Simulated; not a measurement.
ReP2: from a trial structure to a relaxed crystal

Computed with DFT PBE, scalar-relativistic, plane waves, PAW. Cutoff 420 eV, Γ-centred k mesh, Gaussian smearing, no spin polarisation in the final step.

ReP2 was placed on the cubic Laves (C15) structure type (Fd-3m, No. 227), with Re in place of Mg, P in place of Cu, at a guessed volume.

```xyz
6
Lattice="0.0000 3.6654 3.6654 3.6654 0.0000 3.6654 3.6654 3.6654 0.0000" Properties=species:S:1:pos:R:3 pbc="T T T"
Re    0.0000    0.0000    0.0000
Re    1.8327    1.8327    1.8327
P     4.5818    4.5818    4.5818
P     4.5818    2.7491    2.7491
P     2.7491    2.7491    4.5818
P     2.7491    4.5818    2.7491
```

Cell and atoms relax at zero pressure; the relaxation can't lower the symmetry of the start. After a coarse first stage the cell is made exact in the group found at 0.06 Å.

Energies over the elements count from the elements' standard structures at the same level, with no empirical corrections.

Problem. What does it relax into?

Solution. It keeps Fd-3m (No. 227). The result has the cubic Laves (C15) structure. Conventional cell: a = 6.876 Å. Re is coordinated by 12 P at 2.85 Å and 4 Re at 2.98 Å; P is coordinated by 6 P at 2.43 Å and 6 Re at 2.85 Å.

Space group Fd-3m:1 (No. 227). a = 6.876 Å, b = 6.876 Å, c = 6.876 Å, α = 90.00°, β = 90.00°, γ = 90.00°
| atom | site | symmetry | x | y | z |
| --- | --- | --- | --- | --- | --- |
| Re | 8b | -43m | 0.0000 | 0.0000 | 0.5000 |
| P | 16c | .-3m | 0.1250 | 0.1250 | 0.1250 |

Problem. What are its volume, energy, density and gap?

Solution. The volume per atom is 13.55 Å³, the density is 10.14 g/cm³ and the energy over the elements is 1.05 eV/atom. The gap on the 10×10×10 mesh is 0 eV (a metal).

The final run used a 10×10×10 mesh on its 6-atom cell and 0.10 eV smearing. The k mesh leaves about 4 meV/atom of noise in metals. Spin–orbit coupling is left out. A later test with randomly moved atoms lowered the energy by 1123 meV/atom on a coarse mesh, so it isn't stable against such moves and is likely a saddle point held by symmetry. The steps took roughly 50 core-seconds in all.

Cost: 6 runs of about 22 core-minutes in all, on Arm Neoverse V1 (shared hosts).